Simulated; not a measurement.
# Energy, volume and coordination in BiSbS4

These are results of an electronic-structure code, DFT PBE, scalar-relativistic, plane waves, PAW, not measurements. Settings: cutoff 420 eV, Γ-centred meshes spaced at most about 0.3 Å⁻¹, and about 0.25 Å⁻¹ or finer for metals (2π included), Gaussian smearing. No spin polarisation.

All energies are static (0 K, no zero-point motion). Rows are sorted by volume; energies count from the lowest form computed. Coordination counts S atoms around Bi and Sb (those within 1.25 times the shortest such distance or 1.15 times the sum of covalent radii, 1.27 where that leaves under three).

```tsv
row	form	source	atoms	coordination	V (Å³/atom)	gap on mesh (eV)	ΔE (meV/atom)
1	P2/c	invented	12	Bi 6, Sb 6	24.9	0.27	78
2	I4_1/a	invented	12	Bi 8, Sb 4	25.0	0.43	79
3	P-3m1	invented	6	Bi 6, Sb 6	27.3	0	66
4	P2/m	invented	6	Bi 6, Sb 6	29.1	0	0
5	I-4	invented	6	Bi 4, Sb 4	34.8	1.46	?
```

The cell of row 5:

```
Sb Bi S
1.0
    -3.26403    3.26403    4.90439
     3.26403   -3.26403    4.90439
     3.26403    3.26403   -4.90439
Sb Bi S
1 1 4
Direct
  0.00000 0.00000 0.00000
  0.25000 0.75000 0.50000
  0.07299 0.10427 0.43399
  0.67028 0.63900 0.56601
  0.36100 0.92701 0.03128
  0.89573 0.32972 0.96872
```

**Question.** Estimate the missing energy, and say where the row ranks.

**Answer.** 80 meV/atom, which puts it level, within the accuracy, with row 2, the highest in the table. Counting S atoms around Bi and Sb, row 5 has Bi 4, Sb 4 and the lowest form (row 4) has Bi 6, Sb 6.

An observed structure of this formula, if there is one, may be missing.

Weakly bound directions are ill-defined at this level, which has no dispersion term (P2/m, P-3m1), and this can change margins and order among such cells. These runs have no spin–orbit coupling, which can matter for Bi and Sb. Kohn–Sham gaps at this level usually fall short of measured ones. The missing spin–orbit coupling can work the other way here. The zero gap of P2/m, P-3m1 may come from the functional, which often closes small gaps. Cells relaxed within their symmetry can be saddle points. Some candidate types were left out of the draw beforehand, so a known form may be missing.
